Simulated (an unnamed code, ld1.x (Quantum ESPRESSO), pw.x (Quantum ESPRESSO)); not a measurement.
# Hf (Z = 72): does the TM potential hold in the solid?

```json
{
  "Element": "hafnium (Hf)",
  "Generator": "ld1.x (Quantum ESPRESSO) 7.5",
  "Type": "norm-conserving Troullier–Martins (Kleinman–Bylander form)",
  "Functional": "PBE",
  "Relativity": "scalar-relativistic",
  "Frozen core": "[Xe] 4f14",
  "Valence charge": "4",
  "Reference configuration": "5d2.5 6s1.5 6p0",
  "Partial waves": "6s (bound): rc 2.65 bohr; 6p (bound, empty): rc 4.20 bohr; 5d (bound): rc 2.45 bohr",
  "Local potential": "all-electron potential smoothed inside 3.85 bohr (lloc = -1)",
  "Core correction": "Bessel-smoothed model core inside 2.05 bohr"
}
```

Atomic tests: cutoffs needed: 21 Ry and 30 Ry (the cutoffs (Ry, on a coarse ladder) from which the occupation-weighted sum of valence levels, in a spherical-Bessel basis at the reference potential, stays within 10 and 1 mRy of its value at 400 Ry); ghost test: no extra level below or beside the all-electron valence levels (s, p, d, f tested) (spherical-Bessel basis up to 400 Ry, 20 bohr box); configuration tests: 1 of 7 tests not solved or not reliable.

Crystal test: fcc Hf in pw.x 7.5, no spin, 13³ k-points, Fermi–Dirac smearing 0.01 Ry, cutoffs 50/200 Ry. The reference is all-electron LAPW (unnamed code) with the same functional, mesh and smearing; V0 and B0 come from Birch–Murnaghan fits to the pressures at five volumes. Errors are pseudo minus all-electron; Δ is the rms difference of the E(V) curves that follow from these fits, minima aligned, over ±6 % about the mean V0. Mesh and smearing are coarse, so the numbers serve the comparison and aren't converged zero-temperature values; the lattice is a test structure that the element need not adopt.

All-electron: a0 = 4.490 Å (V0 = 22.63 Å³/atom), B0 = 101.6 GPa.

Task: How far does the potential miss the all-electron equation of state?

Result: mean pressure error (GPa): +1.78; a0 (Å): 4.514; a0 error (%): +0.54; B0 error (%): +4.7; Δ (meV/atom): 8.5. The largest radius (4.20 bohr) exceeds half the bond length (3.00 bohr), so the spheres overlap, which is one possible source of error among others. This is a poor potential for the solid. Atomic configuration tests: 1 of 7 tests not solved or not reliable.

```
V (Å³/atom)  P all-electron (GPa)  P pseudo (GPa)
     21.547                  5.40            7.76
     22.114                  2.43            4.47
     22.681                 -0.23            1.51
     23.248                 -2.62           -1.13
     23.815                 -4.76           -3.49
```

Task: At the middle volume, how do free energy and pressure move when the wave cutoff is lowered (ecutrho kept at four times it)?

Result:

```tsv
cutoff (Ry)	shift of F (meV/atom)	shift of P (GPa)
22	+58.9	-2.50
30	+1.5	-0.07
40	+0.7	-0.01
```

Input at the middle volume:

```
&control
  calculation='scf', prefix='x', pseudo_dir='./', outdir='./tmp', tstress=.true., disk_io='none'
/
&system
  ibrav=0, nat=1, ntyp=1, ecutwfc=50, ecutrho=200, nbnd=9,
  occupations='smearing', smearing='fd', degauss=0.01
/
&electrons
  conv_thr=1e-09, mixing_beta=0.4, electron_maxstep=70
/
ATOMIC_SPECIES
Hf 1.0 Hf.UPF
CELL_PARAMETERS angstrom
  0.00000000 2.24669474 2.24669474
  2.24669474 0.00000000 2.24669474
  2.24669474 2.24669474 0.00000000
ATOMIC_POSITIONS crystal
Hf 0.0000 0.0000 0.0000
K_POINTS automatic
13 13 13 0 0 0
```

```bash
pw.x < Hf.scf.in > Hf.scf.out
```

Lines of the output:

```
Message from routine setup:
     using ibrav=0 with symmetry is DISCOURAGED, use correct ibrav instead
     lattice parameter (alat)  =       6.0042  a.u.
     unit-cell volume          =     153.0590 (a.u.)^3
     number of electrons       =         4.00
     number of Kohn-Sham states=            9
     kinetic-energy cutoff     =      50.0000  Ry
     charge density cutoff     =     200.0000  Ry
     scf convergence threshold =      1.0E-09
     Exchange-correlation= PBE
     number of k points=    84  Fermi-Dirac smearing, width (Ry)=  0.0100
     iteration #  1     ecut=    50.00 Ry     beta= 0.40
     total energy              =     -19.61687474 Ry
     estimated scf accuracy    <       0.03779553 Ry
     iteration #  2     ecut=    50.00 Ry     beta= 0.40
     total energy              =     -19.61331654 Ry
     estimated scf accuracy    <       0.00852638 Ry
     iteration #  3     ecut=    50.00 Ry     beta= 0.40
     total energy              =     -19.61444008 Ry
     estimated scf accuracy    <       0.00005145 Ry
     iteration #  4     ecut=    50.00 Ry     beta= 0.40
     total energy              =     -19.61444395 Ry
     estimated scf accuracy    <       0.00001387 Ry
     iteration #  5     ecut=    50.00 Ry     beta= 0.40
     total energy              =     -19.61444595 Ry
     estimated scf accuracy    <       0.00000091 Ry
     iteration #  6     ecut=    50.00 Ry     beta= 0.40
     total energy              =     -19.61444610 Ry
     estimated scf accuracy    <          4.2E-09 Ry
     iteration #  7     ecut=    50.00 Ry     beta= 0.40
     the Fermi energy is     8.6450 ev
!    total energy              =     -19.61444610 Ry
     estimated scf accuracy    <          1.5E-10 Ry
     smearing contrib. (-TS)   =      -0.00657422 Ry
     The total energy is F=E-TS. E is the sum of the following terms:
     one-electron contribution =       5.40395729 Ry
     hartree contribution      =       0.01050911 Ry
     xc contribution           =     -16.38314221 Ry
     ewald contribution        =      -8.63919605 Ry
     convergence has been achieved in   7 iterations
          total   stress  (Ry/bohr**3)                   (kbar)     P=       15.14
     Message from routine punch:
     Nothing written, as per user request (disk_io='none')
```

The run at the middle volume (84 k-points, 7 iterations) took about 6.8 s on one core of a shared host (Neoverse-V2, 96 threads, 742 GiB, load 43).
